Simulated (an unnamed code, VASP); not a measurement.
**One calculation of ZrH6, two programs**

File INCAR:

```
ALGO = Normal
EDIFF = 1E-6
EDIFFG = -0.01
ENCUT = 600
GGA = PE
IBRION = 2
ISIF = 3
ISMEAR = 0
LASPH = T
LCHARG = F
LREAL = F
LWAVE = F
NELM = 80
NSW = 100
PREC = Accurate
SIGMA = 0.1
```

The input KPOINTS:

```
k-points
0
Gamma
  12 12 12
```

File POSCAR:

```
ZrH6
1.0
    3.3648574466      0.0000000000      0.0000000000
    0.0000000000      3.3648574466      0.0000000000
    0.0000000000      0.0000000000      3.3648574466
Zr H
1 6
Direct
    0.5000000000      0.5000000000      0.5000000000
    0.0000000000      0.0000000000      0.6523924298
    0.0000000000      0.0000000000      0.3476075702
    0.0000000000      0.6523924298      0.0000000000
    0.0000000000      0.3476075702      0.0000000000
    0.3476075702      0.0000000000      0.0000000000
    0.6523924298      0.0000000000      0.0000000000
```

Input for the unnamed code:

```yaml
crystal:
  lattice:
    - [3.3648574466, 0.0, 0.0]
    - [0.0, 3.3648574466, 0.0]
    - [0.0, 0.0, 3.3648574466]
  atoms:
    - { symbol: Zr, position: [0.5, 0.5, 0.5] }
    - { symbol: H, position: [0.0, 0.0, 0.6523924298] }
    - { symbol: H, position: [0.0, 0.0, 0.3476075702] }
    - { symbol: H, position: [0.0, 0.6523924298, 0.0] }
    - { symbol: H, position: [0.0, 0.3476075702, 0.0] }
    - { symbol: H, position: [0.3476075702, 0.0, 0.0] }
    - { symbol: H, position: [0.6523924298, 0.0, 0.0] }
basis:
  ecutwfc: 420
kpoints:
  mp_grid: { grid: [12, 12, 12] }
hamiltonian:
  xc: pbe
scf:
  occupations: { method: gaussian, width: 0.1 }
output:
  forces: true
  stress: true
  eigenvalues: true
  write_density: true
  write_potential: true
  elf: true
  volumetric_format: npy
relax:
  adjacent_minimum: "off"
  f_tol: 0.01
  max_steps: 80
  cell: { stress_tol: 0.05 }
```

Change from the starting cell: species swapped into the CeB6 type (Pm-3m, No. 221).

Alike in both runs: task relaxation of cell and atoms; functional PBE; k mesh 12 × 12 × 12; occupations gaussian, width 0.1 eV; no spin polarisation.

|  | VASP | unnamed code |
| --- | --- | --- |
| version | VASP 6.6.1 | unnamed code |
| potentials or method | VASP PAW PBE potentials, release 64 (Zr_sv, H) | scalar-relativistic, plane waves, PAW |
| plane-wave cutoff (eV) | 600 | 420 |
| valence electrons in the cell | 18 | 18 |

```csv
,VASP,unnamed code,unnamed code less VASP
"gap on the k mesh at the Fermi level, each at its own relaxed structure (eV)",none,none,-
relaxed volume (Å³/atom),5.45,5.46,+0.017
relaxed cell length with the largest relative difference (Å),3.365,3.369,+0.0034
```

A gap of «none» marks a metal or a gap that the smearing closes.

Cost of the runs:

|  | unnamed code | VASP |
| --- | --- | --- |
| wall time | 12 s | not given |
| run on | 1 thread | 1 core |
| processor | Intel Xeon Platinum 8375C (Ice Lake) | AMD EPYC 9R45 (Zen 5) |
| launch command | `dft run input.yaml --threads 1 --pin off --max-ram 2048MiB --backend cpu --events-out ev --progress --plain --runs-dir out` | `mpirun -np 1 vasp_std > vasp.out` |

Each run was timed once on a host shared with other jobs, which can slow it. The unnamed code's time covers its whole relaxation, of 5 steps. The unnamed code was a development build. These times show the scale of the cost.
